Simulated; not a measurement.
# LaN (CrB-type structure): a workflow

Level of theory: DFT, PBEsol, scalar-relativistic, no spin polarisation; plane waves to 420 eV with PAW datasets, 10×10×8 k-mesh, Gaussian smearing of 0.05 eV; PAW files: the program's generated set soft_2.

The start was a prototype's sites filled with these elements. The Crystallography Open Database lists the compound in space group Fm-3m (rock salt), so this is a trial structure.

The start:

```yaml
crystal:
  lattice:
    - [1.77406, -4.68803, 0.00000]
    - [1.77406, 4.68803, 0.00000]
    - [0.00000, 0.00000, 3.49618]
  atoms:
    - { symbol: La, position: [0.85475, 0.14525, 0.25000] }
    - { symbol: La, position: [0.14525, 0.85475, 0.75000] }
    - { symbol: N, position: [0.56400, 0.43600, 0.25000] }
    - { symbol: N, position: [0.43600, 0.56400, 0.75000] }
```

The runs in order:

```
run   level    k-mesh                    kind  V (Å³/atom)  P (GPa)  E − E(final) (meV/atom)  gap on the mesh (eV)
  1  PBEsol  10×10×10  cell and atoms relaxed        18.76      0.0                      0.0                  0.17
  2  PBEsol   10×10×8  cell and atoms relaxed        18.76      0.0                      0.0                  0.17
```

The cell is relaxed to zero pressure at this level.

The final structure (symmetry read at 0.01 Å). It takes space group Cmcm (No. 63, orthorhombic). The conventional cell has a = 3.555 Å, b = 11.437 Å, c = 3.691 Å, α = 90.00°, β = 90.00°, γ = 90.00°. La (site symmetry m2m) is surrounded by 5 N at 2.31 to 2.57 Å. N (site symmetry m2m) has 5 La at 2.31 to 2.57 Å as nearest neighbours. (Neighbours are counted to 15 % beyond the shortest distance.)

```tsv
atom	site	symmetry	x	y	z
La	4c	m2m	0.5000	0.6385	0.2500
N	4c	m2m	0.5000	0.8405	0.2500
```

- At the final geometry the gap, band path included, is 0.17 eV.
- Against the elements' standard states, run alike and uncorrected, the formation energy is -1.25 eV/atom.
- The runs in the table took roughly 10 core-minutes.

**Why it comes out so.**

Formal charges La³⁺, N³⁻ balance and leave closed shells on every ion, so a band insulator is expected, and the gap is 0.17 eV.

Spin–orbit coupling, which matters for such heavy elements, is left out.
